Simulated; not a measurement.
Molecular dynamics on a 1×1×1 supercell (4 atoms) of LiScS2 (ordering on rocksalt), relaxed with r2SCAN. Forces come from PBE in a plane-wave code: Langevin thermostat and barostat (NPT), 1000 K, steps of 1 fs. Computed, non-magnetic; the trajectory is short and the cell small, so nothing here is a converged average. The structure comes from a prototype and may be hypothetical.

```yaml
crystal:
  lattice:
    - [1.8451829371, 1.0653168654, 6.0765837565]
    - [-1.8451829371, 1.0653168654, 6.0765837565]
    - [0.0, -2.1306337309, 6.0765837565]
  atoms:
    - { symbol: Li, position: [1.0, 0.0, 0.0] }
    - { symbol: Sc, position: [0.5, 0.5, 0.5] }
    - { symbol: S, position: [0.2465952605, 0.2465952605, 0.2465952605] }
    - { symbol: S, position: [0.7534047395, 0.7534047395, 0.7534047395] }
kpoints:
  mp_grid: { grid: [4, 4, 4] }
hamiltonian:
  xc: pbe
scf:
  occupations: { method: fermi_dirac, width: 0.086 }
md:
  ensemble: npt_langevin
  temperature: 1000
  timestep: 1.0
  n_steps: 40
  initial_velocities: maxwell_boltzmann
  seed: 1693
```

Command: `dft run input.yaml --threads 4 --pin off --max-ram 3686MiB --backend cpu --events-out ev --progress --plain --runs-dir out`. It took 70 s on 4 threads of Arm Neoverse N1, on a shared host, load about 0.8 per core; peak host memory 0.46 GiB.

```
step  t (fs)  T (K)  free energy F from step 0 (meV/atom)  kinetic energy (meV/atom)  pressure (GPa)  volume (Å³/atom)  largest force (eV/Å)
   0       0    750                                   0.0                       96.9            1.13             17.92                  0.06
   1       1    685                                   0.3                       88.5            1.20             17.92                  0.13
   2       2    676                                   1.0                       87.3            1.34             17.92                  0.21
   3       3    633                                   2.2                       81.9            1.49             17.91                  0.30
   4       4    596                                   3.6                       77.1            1.62             17.91                  0.38
   5       5    586                                   5.3                       75.7            1.76             17.91                  0.46
   6       6    655                                   7.4                       84.6            1.99             17.91                  0.54
   7       7    692                                   9.9                       89.4            2.24             17.90                  0.62
   8       8    620                                  12.7                       80.2            2.42             17.88                  0.71
   9       9    740                                  16.1                       95.7            2.73             17.88                  0.81
  10      10    655                                  19.7                       84.7            2.86             17.88                  0.90
  11      11    745                                  23.6                       96.2            3.12             17.89                  1.00
  12      12    731                                  27.9                       94.5            3.31             17.89                  1.09
  13      13    655                                  32.1                       84.7            3.42             17.90                  1.18
  14      14    607                                  36.2                       78.5            3.53             17.91                  1.25
  15      15    550                                  40.3                       71.0            3.67             17.92                  1.32
  16      16    633                                  45.2                       81.9            4.01             17.92                  1.38
  17      17    517                                  50.4                       66.9            4.23             17.90                  1.45
  18      18    457                                  55.7                       59.1            4.48             17.90                  1.54
  19      19    401                                  60.9                       51.8            4.72             17.89                  1.62
  20      20    424                                  66.3                       54.8            5.03             17.88                  1.71
  21      21    371                                  71.5                       48.0            5.24             17.89                  1.79
  22      22    313                                  76.5                       40.5            5.42             17.89                  1.86
  23      23    325                                  81.4                       42.0            5.63             17.90                  1.93
  24      24    290                                  86.3                       37.5            5.79             17.91                  2.00
  25      25    270                                  90.6                       34.9            5.91             17.93                  2.05
  26      26    220                                  94.1                       28.5            5.96             17.96                  2.09
  27      27    210                                  97.5                       27.1            6.06             17.97                  2.13
  28      28    218                                 100.6                       28.2            6.14             17.99                  2.16
  29      29    234                                 103.2                       30.3            6.17             18.02                  2.19
  30      30    253                                 105.5                       32.7            6.18             18.05                  2.21
  31      31    237                                 106.9                       30.7            6.12             18.07                  2.22
  32      32    221                                 107.5                       28.6            6.05             18.09                  2.22
  33      33    168                                 107.7                       21.8            5.96             18.12                  2.22
  34      34    193                                 107.3                       24.9            5.88             18.14                  2.20
  35      35    265                                 106.2                       34.3            5.79             18.18                  2.18
  36      36    347                                 104.5                       44.9            5.68             18.21                  2.15
  37      37    400                                 102.4                       51.7            5.54             18.24                  2.11
  38      38    440                                  99.2                       56.8            5.31             18.28                  2.05
  39      39    442                                  95.2                       57.1            4.97             18.33                  1.97
  40      40    455                                  91.0                       58.8            4.61             18.39                  1.89
```

The temperature starts at 750 K, is lowest at step 33 (168 K, 33 fs) and ends at 455 K. The thermostat hasn't had time to restore it. The atoms start on their lattice sites with kinetic energy alone, so much of it first passes into potential energy. The first value is 3/4 of the setting, since velocities are drawn without the motion of the centre of mass and T is counted over all atoms.

Positions (Å) and forces (eV/Å) at step 40:
```
cell (Å): 1.861 1.075 6.129; -1.861 1.075 6.129; 0.000 -2.149 6.129
Li   2.035   1.028   6.154    -0.148   0.063  -0.063
Sc   0.200   0.009   9.173    -1.140  -0.216   0.963
S   -0.109   0.119   4.498     0.715  -0.324   0.837
S   -0.007  -0.078  14.039     0.573   0.477  -1.737
```
